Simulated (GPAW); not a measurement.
**Te2Os in GPAW: the effect of functional**

The system is Te2Os.

```
Os Te
1.0
     0.00000    3.35547    3.35547
     3.35547    0.00000    3.35547
     3.35547    3.35547    0.00000
Os Te
1 2
Direct
  0.00000 0.00000 0.00000
  0.25000 0.25000 0.25000
  0.75000 0.75000 0.75000
```

The cell comes from a database or a generator and needn't be the stable form of this composition.

Alike in all runs:

| Item | Value |
| --- | --- |
| Program | GPAW 26.7.0 |
| Task | band structure |
| Cutoff | 600 eV |
| Basis | pw |
| k mesh | 7 × 7 × 7 |
| Occupations | fermi-dirac, width 0.05 eV |
| Spin | no spin polarisation |

```tsv
functional	potentials or basis	pressure (GPa)
LDA	the program's PAW data sets (release 1.2.1) made for this functional	-14.5
PBE	GPAW PAW data sets (gpaw-data 1.2.1)	-8.5
PBEsol	PAW data sets generated in the run's folder for this functional	-12.6
RPBE	the program's PAW data sets (release 1.2.1) made for this functional	-6.6
revPBE	the program's PAW data sets (release 1.2.1) made for this functional	-7.2
BLYP	PAW data sets generated in the run's folder for this functional	-1.9
r2SCAN	GPAW PAW data sets (gpaw-data 1.2.1)	?
```

Task: What does the run with functional r2SCAN give?

Result: Pressure -9.7 GPa.

Caveats: the PAW data sets were made with another functional, which shifts forces and pressure a little (some runs).

Wall times with 3 atoms in the input: RPBE band structure, 51 s; revPBE band structure, 51 s; LDA band structure, 52 s; PBE band structure, 52 s; PBEsol band structure, 54 s; BLYP band structure, 61 s; r2SCAN band structure, 2.6 min. They ran on one thread of Intel Xeon 6975P-C (Granite Rapids). Each time covers all that its run computed. The hosts were shared, so the times are rough.
